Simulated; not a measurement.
CsI in the zincblende structure, relaxed with r2SCAN, was run under altered settings. All numbers are computed, without spin polarisation but where a row says otherwise.

```
CELL_PARAMETERS angstrom
0.00000 4.37117 4.37117
4.37117 0.00000 4.37117
4.37117 4.37117 0.00000
ATOMIC_POSITIONS crystal
Cs 0.00000 0.00000 0.00000
I 0.25000 0.25000 0.25000
```

The base run's other keys:
```yaml
kpoints:
  mp_grid: { grid: [2, 2, 2] }
hamiltonian:
  xc: hse06
  pseudopotentials: { paw: { folder: soft_1 } }
scf:
  occupations: { method: fixed }
  n_extra_bands: 4
```

It takes 13 iterations with 3287 plane waves at 420 eV and 3 k points, and leaves a mean stress of -0.01 GPa. The gap over this mesh is 4.635 eV. It ran on 4 threads of Arm Neoverse N1, with other jobs on the host.

Outcomes, with energy and stress as changes against the base:
```csv
setting,outcome,ΔF (meV/atom),Δ mean stress (GPa),gap on the mesh (eV),iterations,wall time
"PBE hybrid, exx coeff 0.4, unscreened",converged,–,0.0,6.367,13,11 s
hamiltonian.xc: cam_b3lyp,converged,–,+0.1,7.193,13,13 s
"PBE hybrid, exx coeff 0.5, unscreened",converged,–,-0.1,7.047,15,12 s
"PBE hybrid, exx coeff 0.2, omega 0.5 1/Å",converged,–,0.0,4.041,13,10 s
basis.ecutrho_ratio: 12,converged,0.0,0.0,4.635,13,14 s
```
A dash marks a value that wasn't obtained or can't be compared. Stress is positive in compression. The base took 11 s. The base's mesh is coarse for a hybrid, so its own values aren't converged.

- PBE hybrid, exx coeff 0.4, unscreened. That is 40 % exact exchange, at all ranges, against HSE06's 25 % screened at 0.208 1/Å. The mean stress moves by 0.0 GPa and the gap on the mesh by +1.732 eV (to 6.367). Totals of different functionals aren't comparable.
- hamiltonian.xc: cam_b3lyp. The mean stress moves by +0.1 GPa and the gap on the mesh by +2.558 eV (to 7.193). It's another functional on the same cell, so totals aren't comparable.
- PBE hybrid, exx coeff 0.5, unscreened. That is 50 % exact exchange, at all ranges, against HSE06's 25 % screened at 0.208 1/Å. The mean stress moves by -0.1 GPa and the gap on the mesh by +2.412 eV (to 7.047). Totals of different functionals aren't comparable.
- PBE hybrid, exx coeff 0.2, omega 0.5 1/Å. That is 20 % exact exchange, screened with ω = 0.5 1/Å, against HSE06's 25 % screened at 0.208 1/Å. The mean stress moves by 0.0 GPa and the gap on the mesh by -0.594 eV (to 4.041). Totals of different functionals aren't comparable.

Within 1 meV an atom, 0.1 GPa and 0.005 eV of the base stay: basis.ecutrho_ratio: 12.

No spin-orbit coupling is included; it can move band edges with weight on the heavy atoms by tenths of an eV.

The stress of a hybrid is loosely converged in these runs.

The meshes of the hybrids are coarse, so their gaps aren't converged to the digits shown.

The PAW potentials are those of the set soft_1; totals can't be set beside those of other sets.
